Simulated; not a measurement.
Computed with an electronic-structure code, DFT PBE, scalar-relativistic, plane waves, PAW. Settings: cutoff 420 eV, Γ-centred meshes spaced at most about 0.3 Å⁻¹ (2π included), Gaussian smearing. No spin polarisation.

All energies are static (0 K, no zero-point motion).

Compare these two cells of Te3Pb4Se, each relaxed at this level.

A.

```
Te Pb Se
1.0
     6.49175    0.00000    0.00000
     0.00000    6.49175    0.00000
     0.00000    0.00000    6.49175
Te Pb Se
3 4 1
Direct
  0.50000 0.00000 0.00000
  0.00000 0.00000 0.50000
  0.00000 0.50000 0.00000
  0.00000 0.50000 0.50000
  0.50000 0.50000 0.00000
  0.00000 0.00000 0.00000
  0.50000 0.00000 0.50000
  0.50000 0.50000 0.50000
```

B.

```
Te Pb Se
1.0
     0.00000    6.48029    4.64357
     4.59835    0.00000    4.64357
     4.59835    6.48029    0.00000
Te Pb Se
3 4 1
Direct
  0.24234 0.24234 0.25766
  0.74234 0.74234 0.75766
  0.99405 0.99405 0.00595
  0.50164 0.03188 0.49836
  0.74249 0.25793 0.74207
  0.03188 0.50164 0.96812
  0.25793 0.74249 0.25751
  0.48529 0.48529 0.51471
```

Question: Which arrangement of the elements on these sites is preferred, and by what margin?

Answer: B is lower, by 9 meV/atom. The two share one framework of sites and differ in which element sits where. A has Te and Se ordered on rock salt sites, space group Pm-3m (No. 221), 34.2 Å³/atom and a gap of 0.20 eV on its mesh; B has Te and Se ordered on rock salt sites, space group Fmm2 (No. 42), 34.6 Å³/atom and a gap of 0.63 eV. Counting Se or Te atoms around Pb (for each partner element, those within 1.25 times its shortest distance or 1.15 times the sum of covalent radii, where it is the nearest in units of that sum or under 1.3; a plus sign parts groups by distance over the sum of covalent radii; a slash parts the counts of unlike sites), A has Pb 6 and B has Pb 5+1/6. In A, Te has 6 Pb at 3.25 Å; Pb on a site of symmetry 4/mmm has 2 Se at 3.25 Å and 4 Te at 3.25 Å; Se is surrounded by 6 Pb at 3.25 Å; 1 more site not described. In B, around Te on a site of symmetry 2 lie 6 Pb at 3.22–3.32 Å; Pb on its first site is surrounded by 1 Se at 2.96 Å, 4 Te at 3.23–3.33 Å and 1 Se at 3.57 Å; Se has 2 Pb at 2.96 Å, 2 Pb at 3.14 Å and 2 Pb at 3.57 Å; 2 more sites not described. Origin: A, invented; B, invented, then shaken at random and relaxed again.

Spin–orbit coupling, which can matter for Pb and Te, is left out. Kohn–Sham gaps at this level usually fall short of measured ones. The missing spin–orbit coupling can work the other way here. Cells relaxed within their symmetry can be saddle points.
